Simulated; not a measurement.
Relaxed sheet of InPF2 (a trial structure of the chair type):

```
CELL_PARAMETERS angstrom
4.34115 0.00000 0.00000
-2.17057 3.75954 0.00000
0.00000 0.00000 32.00000
ATOMIC_POSITIONS crystal
In 0.33333 0.66667 0.51154
P 0.66667 0.33333 0.48888
F 0.33333 0.66667 0.57271
F 0.66667 0.33333 0.43781
```

Level of theory: DFT PBE+D3(BJ), scalar-relativistic, plane waves, PAW. Plane waves to 420 eV, a k mesh through Γ of 9×9×1 on the computed 4-atom cell and Gaussian smearing (0.02 eV); no spin polarisation. The sheet is isolated along c (Coulomb cut-off).

Atoms relax at each strain; stress is positive in compression. Unstrained: gap 0.99 eV, thickness 4.317 Å.

Q: Which strain in the plane gives ΔE (meV/cell) = 61.8, σxx (N/m) = -1.39, σyy (N/m) = -1.39?

A: Biaxial strain of +4 %. Stress that grows in proportion gives ΔE = ½σεA, with A = 16.32 Å² unstrained and both stresses added, so ε is about +4.4 %; negative stress means stretching. The gap is then 0.62 eV.

An odd mesh misses points on the zone edge, so a gap read on it can be too wide. Gaps are read on the k points sampled, so a band crossing between them can be missed.

Wall time of the runs with 4 atoms in the input, where recorded: PBE+D3(BJ) cell relaxation, 43 s; PBE+D3(BJ) relaxation (5 runs), 38 to 55 s each. They ran on one thread (processor not recorded). The times give a sense of scale, and aren't a controlled comparison. The program was a development build.
